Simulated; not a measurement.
input.yaml

```yaml
crystal:
  lattice:
    - [-2.5748110203, 2.5779164534, 1.4242563878]
    - [2.5779164534, -2.5748110203, 1.4242563878]
    - [2.5887971611, 2.5887971611, -1.4185687813]
  atoms:
    - { symbol: Ge, position: [0.9997552703, 0.0002447297, 0.0] }
    - { symbol: Ge, position: [0.7502447297, 0.2497552703, 0.5] }
hamiltonian:
  xc: rpbe
  pseudopotentials:
    kind: paw
    paw:
      Ge: "pseudopotentials/Ge.paw"
basis:
  ecutwfc: 420
  fft_grid_basis: typed
kpoints:
  mp_grid: { grid: [14, 14, 10], shift: [0, 0, 0] }
magnetization:
  spin_polarized: false
scf:
  occupations: { method: fermi_dirac, width: 0.1 }
  lower_state_search: "off"
output:
  stress: true
```

Terminal output

```
Engine: dft, aarch64-unknown-linux-gnu
Pseudopotentials: kind: paw
Pseudopotential: Ge, paw, valence charge 14, recommended cutoff 420 eV (normal) 
Functional definition: RPBE
  parameter kappa = 0.804
  parameter beta = 0.06672455060314922
  exchange = rpbe_x(kappa = kappa, mu = beta*pi^2/3)
  correlation = pbe_c(beta = beta)
Crystal: 2 atoms, lattice volume = 38.020 Å³
Basis set: ecut = 420 eV, 753 PW (Γ)
Bands: 18, of which v1, the nominal top of the filled ones, is band 14 counted from 1 (13 counted from 0)
Symmetry: 4 space group operations
Space group: C2/c (ITA 15), of the structure as read, at distance tolerance 3.4e-5 Å
k-points: 534 of 1960
Non-local potential: Ge, projectors of the file, l = 0: 2, l = 1: 2, l = 2: 3, l = 3: 1
PAW form: soft (Blöchl's): semilocal exchange-correlation on the pseudo side does not see the compensation charge
PAW frozen core: Ge, regenerated for the run's functional, and the local potential with it (the file was generated under x = pbe(κ = 0.804, μ = 0.2195149727645171), c = pbe(β = 0.06672455060314922))
PAW one-centre angular grid: Ge, 590 points (default); XC on 64 Gauss nodes
Initial density: superposition of atomic densities (neutral atoms: chi_scale 0, normalization atom), corrected by the library's trained network
Initial wavefunctions: pseudopotential atomic-orbital guess
Functional: x = rpbe, c = pbe(β = 0.06672455060314922)
SCF iter   1: F=—  HF=-8600.904121 eV  |F-HF|=—  |Δ(HF+E_count)|=         —  Δρ=3.01e-3  dr2=1.59e-3  ethr=1.77e-3  ⟨swp⟩=5.1  Hψ=39291  notcnv=0
SCF iter   2: F=—  HF=-8600.903250 eV  |F-HF|=—  |Δ(HF+E_count)|=   8.71e-4  Δρ=1.48e-3  dr2=7.20e-4  ethr=5.68e-6  ⟨swp⟩=2.0  Hψ=21212  notcnv=0
SCF iter   3: F=—  HF=-8600.903201 eV  |F-HF|=—  |Δ(HF+E_count)|=   4.87e-5  Δρ=8.48e-4  dr2=2.48e-4  ethr=2.57e-6  ⟨swp⟩=1.0  Hψ=9612  notcnv=0
SCF iter   4: F=—  HF=-8600.903155 eV  |F-HF|=—  |Δ(HF+E_count)|=   4.59e-5  Δρ=1.25e-4  dr2=4.81e-6  ethr=8.86e-7  ⟨swp⟩=2.1  Hψ=11495  notcnv=0
SCF iter   5: F=—  HF=-8600.903157 eV  |F-HF|=—  |Δ(HF+E_count)|=   1.53e-6  Δρ=2.86e-5  dr2=2.20e-7  ethr=1.72e-8  ⟨swp⟩=2.0  Hψ=17119  notcnv=0
SCF iter   6: F=-8600.903157 eV  HF=-8600.903157 eV  |F-HF|=6.51e-9  |Δ(HF+E_count)|=   1.31e-7  Δρ=6.54e-6  dr2=1.27e-8  ethr=3.57e-10  ⟨swp⟩=4.0  Hψ=33706  notcnv=0
SCF 1 converged in 6 iterations: F = -8600.903157 eV  dr2 = 1.27e-8
SCF converged after 6 iterations
Free energy (F): -8600.903157 eV
Harris-Foulkes:  -8600.903157 eV  (|F-HF|=6.51e-9)
Internal energy: -8600.875726 eV  (E = F + TS)
E sigma→0 (E₀):  -8600.889441 eV
Entropy (-TS):   -0.027431 eV (-13.716 meV/atom)
Fermi energy:    10.892382 eV
--- Per-component energies (eV) ---
  E_band       = -229.016453
  E_kinetic    = 220.778063
  E_local      = -4328.251172  (includes V_loc(G=0)·N_el)
  E_nonlocal   = 831.939274
  E_hartree    = 1894.966960
  E_xc         = -151.121107
  E_vxc        = -128.663181  (∫ρ·V_xc dr)
  E_paw        = -4046.309492  (= ΣΔE_a)
  E_vpaw       = -614.750373  (= ΣTr[D̂ρ^β])
  E_aug_tail   = 0.000582  (compensation charges beyond the density's cutoff)
  E_ewald      = -3022.515020
  E_core_change = -0.363813  (= ΣΔE_core)
  E_smearing   = -0.027431  (= −TS)
  E_closure    = -0.000000  (closes the sum)
  Σ components = -8600.903157   (vs F -8600.903157, Δ=0.00e0)
--- Stress (GPa, compression-positive) ---
        2.701514      -0.376170      -0.026718
       -0.376170       2.701514      -0.026718
       -0.026718      -0.026718       3.012723
  P = ⅓ Tr σ = 2.8053 GPa (28.053 kbar)
```

Cost: the RPBE equation of state behind this (2 atoms in its input) took 7.3 s on 2 threads (processor not recorded). The program was a development build.
